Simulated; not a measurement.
# Na₄AlO: competing structures

The calculation used an electronic-structure code, DFT PBE, scalar-relativistic, plane waves, PAW. Settings: cutoff 420 eV, Γ-centred meshes spaced at most about 0.3 Å⁻¹, and about 0.25 Å⁻¹ or finer for metals (2π included), Gaussian smearing. No spin polarisation.

Formation energies are uncorrected and refer to the elements' standard structures at the same level (O₂ as a molecule).

All energies are static (0 K, no zero-point motion). Larger cells and other orderings weren't all tried, so the list isn't exhaustive. For metals, differences of a few meV/atom aren't resolved.

Invented guesses were relaxed alike, and ends that match in structure were merged. ΔE counts from the first row. Coordination counts Al or Na atoms around O (for each partner element, those within 1.25 times its shortest distance or 1.15 times the sum of covalent radii, where it is the nearest in units of that sum or under 1.3). The ends were matched against large subsets of the Crystallography Open Database and the Materials Project, so a missing match doesn't prove that a structure is unreported.

```tsv
#	reached from	type and space group	atoms	Å³/atom	coordination	ΔE (meV/atom)	gap on mesh (eV)	in databases
1	random cell	Immm (No. 71)	6	25.7	O 6	0	0.00	no match
2	a cell proposed by chemical analogy	P4/mcc (No. 124)	12	21.8	O 8	147	0.00	no match
3	AlPO4 type (P2/m)	P2/m (No. 10)	6	24.0	O 6	148	0.00	no match
4	a cell proposed by chemical analogy	P4/mbm (No. 127)	12	24.2	O 6	174	0.00	no match
5	a cell proposed by chemical analogy	P-3m1 (No. 164)	6	25.2	O 6	199	0.00	no match
```

The lowest: Space group Immm (No. 71), orthorhombic, a = 3.505 Å, b = 3.710 Å, c = 23.712 Å. Around Na on its first site lie 2 O at 2.51 Å, 4 Al at 3.12 Å and 9 Na at 3.50–3.75 Å; around Na on its second site lie 12 Na at 3.50–3.76 Å; Al has 2 O at 1.86 Å and 8 Na at 3.12 Å; around O lie 2 Al at 1.86 Å and 4 Na at 2.51 Å. Its energy over the elements is −0.57 eV/atom. It lies below the elements, which doesn't yet make it stable against other compounds or structures. An observed structure of this formula, if there is one, may be missing.

```
Na Al O
1.0
    -1.75239    1.85517   11.85597
     1.75239   -1.85517   11.85597
     1.75239    1.85517  -11.85597
Na Al O
4 1 1
Cartesian
  0.0000 1.8552 1.7926
  1.7524 0.0000 10.0634
  1.7524 0.0000 4.5457
  0.0000 1.8552 7.3103
  1.7524 0.0000 0.0000
  0.0000 0.0000 11.8560
```

The second: Space group P4/mcc (No. 124), tetragonal, a = 6.569 Å, c = 6.062 Å. Around Na lie 2 O at 2.42 Å, 2 Na at 2.67 Å, 2 Na at 3.26 Å, 2 Al at 3.29 Å, 3 Na at 3.47–3.60 Å and 1 Na at 3.78 Å; Al has 2 Al at 3.03 Å and 8 Na at 3.29 Å; around O lie 8 Na at 2.42 Å and 2 O at 3.03 Å. Counting Al or Na atoms around O, the first has O 6 and the second has O 8. Cells relaxed within their symmetry can be saddle points. Some types were kept out of the candidates beforehand, so the set may lack a known form.
